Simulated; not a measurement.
## Band structure of GeSe

```yaml
crystal:
  lattice:
    - [0.00000, 3.17243, 3.17243]
    - [3.17243, 0.00000, 3.17243]
    - [3.17243, 3.17243, 0.00000]
  atoms:
    - { symbol: Ge, position: [0.00000, 0.00000, 0.00000] }
    - { symbol: Se, position: [0.25000, 0.25000, 0.25000] }
```

Atoms are numbered in the order listed.

The cell was built from the zincblende type and relaxed in the same program, and has space group F-43m; it needn't be a known or the stable phase.

Method: DFT, PBE, all-electron LAPW, Dirac equation with spin-orbit coupling.

Numerical set-up: a Γ-centred 10×10×10 k mesh, Fermi–Dirac smearing of 0.08 eV, basis error target 0.5 meV/atom, no spin polarisation.

Points in fractions of the reciprocal vectors of this cell: Γ (0, 0, 0), X (-0.5, -0.5, 0), U (-0.375, -0.375, 0.25), K (-0.375, 0, 0.375), L (0, 0, 0.5), W (-0.5, -0.25, 0.25). The path joins them by straight lines in the order Γ–X–U–K–Γ–L–W–X; legs that retrace an earlier one aren't tabulated. Energies are in eV from the Fermi level.

Problem. List the levels at U between -14 and 6.5 eV.

Solution. -12.91 (×2), -8.58, -8.56, -4.41, -4.32, -3.60, -3.59, -0.72, -0.62, 1.26, 1.28, 3.52, 3.61, 3.74 (×2), 5.60, 5.62.

Problem. List the levels at Γ between -14 and 6.5 eV.

Solution. -13.81 (×2), -5.96 (×2), -2.64 (×2), -2.28 (×4), 1.03 (×2), 1.27 (×4), 4.89 (×2).

Problem. List the levels at L between -14 and 6.5 eV.

Solution. -13.15 (×2), -8.24 (×2), -3.14 (×2), -2.91 (×2), -2.52 (×2), 2.02 (×2), 2.18 (×2), 3.87 (×2).

Problem. What is the band gap?

Solution. None at this level of theory (metallic, semimetallic, or a small gap that the functional closes).

Time and hardware: the run behind this (2 atoms in its input) needed 85 s on one thread (processor not recorded). The program was a development build.
